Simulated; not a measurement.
A generator proposed this cell of MnRhC6N6.

```xyz
14
Lattice="0.0000 5.1155 5.1155 5.1155 0.0000 5.1155 5.1155 5.1155 0.0000" Properties=species:S:1:pos:R:3 pbc="T T T"
Mn    0.0000    0.0000    0.0000
Rh    5.1155    5.1155    5.1155
C     1.9380    5.1155    5.1155
C     5.1155    1.9380    5.1155
C     5.1155    5.1155    1.9380
C     8.2930    5.1155    5.1155
C     5.1155    8.2930    5.1155
C     5.1155    5.1155    8.2930
N     3.1080    5.1155    5.1155
N     5.1155    3.1080    5.1155
N     5.1155    5.1155    3.1080
N     7.1230    5.1155    5.1155
N     5.1155    7.1230    5.1155
N     5.1155    5.1155    7.1230
```

Method: DFT PBE, scalar-relativistic, plane waves, PAW. Settings: cutoff 420 eV, Γ-centred mesh 4×4×4 on the computed 14-atom cell, Gaussian smearing of 0.10 eV; collinear spin from starting moments 4.0 1.0 0.0 0.0 0.0 0.0 0.0 0.0 0.0 0.0 0.0 0.0 0.0 0.0 μB.

The zero of energy is the elements' standard structures at the same level (N₂ as a molecule); no fitted shifts are applied.

Question: How far from equilibrium is it?

Answer: The pressure is -1.3 GPa (it wants to contract), the largest force is 0.65 eV/Å, and the energy is +0.36 eV/atom against the elements. The shortest distance is 1.17 Å.

Question: How much does it gain on relaxing, and where does it end?

Answer: Relaxing gains under 0.1 eV/atom (the start's value is from the coarse mesh, so the gain is rough) in 7 ionic steps and ends at +0.35 eV/atom on the finer mesh. The symmetry stays Fm-3m (No. 225). The volume per atom shrinks by 1.0 %, from 19.1 to 18.9 Å³. The shortest distance stays 1.17 Å (C–N). Conventional cell: a = 10.197 Å. Around Mn lie 6 C at 1.95 Å; around Rh lie 6 N at 1.98 Å; C has 1 N at 1.17 Å and 1 Mn at 1.95 Å; around N lie 1 C at 1.17 Å and 1 Rh at 1.98 Å.

The last run used collinear spin, a 6×6×6 mesh for its 14-atom cell and Gaussian smearing of 0.10 eV. The reference form of C is held partly by dispersion forces, which this level lacks. The magnetic state reached may not be the lowest. The relaxation can't lower the symmetry of the start. A structure relaxed within its symmetry needn't be a true minimum.

Wall-clock times with 14 atoms in the input, where recorded: PBE single point, 18 s; PBE cell relaxation (2 runs), 53 to 82 s each. They ran on one thread of Intel Xeon Platinum 8488C (Sapphire Rapids). Launch command: `dft run input.yaml --threads 1 --pin off --max-ram 2560MiB --backend cpu --events-out ev --progress --plain --runs-dir out`. Each time covers all that its run computed. The hosts were shared with other jobs. The program was a development build.
